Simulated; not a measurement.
# Is this La2S3 structure a true minimum?

It was reached by relaxing an invented guess, and it needn't be the stable form of this composition.

These are results of DFT PBE, scalar-relativistic, plane waves, PAW, not measurements. Settings: cutoff 420 eV, Γ-centred mesh 6×6×4 on the computed 5-atom cell, Gaussian smearing of 0.02 eV; no spin polarisation.

The cell below (5 atoms, space group P-3m1 (No. 164)) is relaxed within its symmetry.

```
CELL_PARAMETERS angstrom
4.65161 0.00000 0.00000
-2.32581 4.02841 0.00000
0.00000 0.00000 7.17642
ATOMIC_POSITIONS crystal
La 0.33333 0.66667 0.24037
La 0.66667 0.33333 0.75963
S 0.33333 0.66667 0.64720
S 0.66667 0.33333 0.35280
S 0.00000 0.00000 0.00000
```

For the test a repeat of it with 10 atoms (edges 4.65, 7.18, 8.06 Å) was strained at random (σ = 1.5 % a component), the atoms were moved at random (σ = 0.10 Å), and all was relaxed again on a coarse 4×2×2 mesh (in the run’s order of axes) with 0.10 eV smearing, with no symmetry imposed.

Q: What happens?

A: It returns, within 1 meV/atom of the unmoved cell on that mesh and with the same symmetry when read at 0.1 Å (P1 at 0.01 Å, so small strains and shifts remain). So it is stable against the distortions that fit this cell and that this random move excites. Modes that don't fit the cell aren't tested.

Wall time of the runs, where recorded: PBE single point (10 atoms), 9 s; PBE cell relaxation (2 runs, 5 to 10 atoms), 22 to 70 s each. They ran on one thread of Arm Neoverse V2. Launch command: `dft run input.yaml --threads 1 --pin off --max-ram 2560MiB --backend cpu --events-out ev --progress --plain --runs-dir out`. Each time covers all that its run computed. The hosts were shared with other jobs. The program was a development build.
